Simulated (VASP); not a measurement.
A run of VASP 6.6.1:

File INCAR:

```
SYSTEM = MgSe
PREC     = Normal         ! precision mode
ENCUT    = 520            ! plane-wave cutoff, eV
EDIFF    = 1E-4           ! SCF threshold, eV
ISMEAR   = 0              ! smearing method
SIGMA    = 0.15           ! smearing width, eV
LREAL    = .False.        ! projectors in reciprocal space
LASPH    = .True.         ! aspherical terms in the spheres
NELM     = 60             ! most SCF steps
ALGO     = Fast           ! electronic algorithm
ISIF     = 3              ! what is computed and relaxed
LWAVE    = .False.        ! write WAVECAR
LCHARG   = .False.        ! write CHGCAR
GGA      = PE             ! functional
IBRION   = 2              ! ionic algorithm
NSW      = 24             ! ionic steps
EDIFFG   = -0.08          ! ionic threshold
```

KPOINTS

```
regular mesh
0
Gamma
  5 5 3
  0 0 0
```

Contents of POSCAR:

```
MgSe
1.0
    3.6981184000      0.0000000000      0.0000000000
   -1.8490592000      3.2026644800      0.0000000000
    0.0000000000      0.0000000000      6.1862463700
Mg Se
2 2
Direct
    0.3333333300      0.6666666700      0.2500000000
    0.6666666700      0.3333333300      0.7500000000
    0.0000000000      0.0000000000      0.0000000000
    0.0000000000      0.0000000000      0.5000000000
```

Potentials or basis: VASP PAW PBE potentials, release 64 (Mg, Se).

Run with:

```bash
$ cat potpaw_PBE.64/Mg/POTCAR potpaw_PBE.64/Se/POTCAR > POTCAR
$ mpirun -np 1 vasp_std > vasp.out
```

Hardware: 1 thread of Intel(R) Xeon(R) 6975P-C (Granite Rapids), on a shared host.

**Question.** Estimate the wall time of this run.

**Answer.** Run time: 14 s on 1 thread of Intel(R) Xeon(R) 6975P-C (Granite Rapids), on a shared host, peak memory 0.15 GiB. Counts: scf iterations 34, k points 10, ion steps 5.
